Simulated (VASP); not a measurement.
Crystal: SnS.

```xyz
2
Lattice="0.0000 2.9036 2.9036 2.9036 0.0000 2.9036 2.9036 2.9036 0.0000" Properties=species:S:1:pos:R:3 pbc="T T T"
Sn    0.0000    0.0000    0.0000
S     2.9036    2.9036    2.9036
```

The cell was built by a generator and needn't be a form met in nature.

Base run:

| Item | Value |
| --- | --- |
| Program | VASP 6.6.1 |
| Functional | r2SCAN |
| Potentials or basis | VASP PAW PBE potentials, release 64 (Sn_d, S) |
| Cutoff | 520 eV |
| k mesh | 6 × 6 × 6 |
| Occupations | gaussian, width 0.01 eV |
| Spin | no spin polarisation |

Its results: band gap on the k mesh 0.51 eV, direct; pressure -0.4 GPa.

**Question.** The run is repeated on the same cell with these changes: functional from r2SCAN to PBE; further incar settings from ALGO = Normal; EDIFF = 1e-07; NBANDS = 17 to ALGO = Fast; EDIFF = 1e-06; NBANDS = 17. What comes out?

**Answer.** Band gap on the k mesh 0.61 eV, direct; pressure 0.7 GPa.

Caveats: spin-orbit coupling is left out, which moves the levels of the heavy elements; the PAW data sets were made with another functional, which shifts forces and pressure a little (some runs).

A k mesh can miss the band edges.

Wall time of the runs with 2 atoms in the input: PBE single point, 23 s; r2SCAN single point, 77 s. They ran on one MPI rank of Intel Xeon Platinum 8488C (Sapphire Rapids). Launch command: `mpirun -np 1 vasp_std > vasp.out`. Each time covers all that its run computed. The hosts were shared with other jobs, which can slow a run.
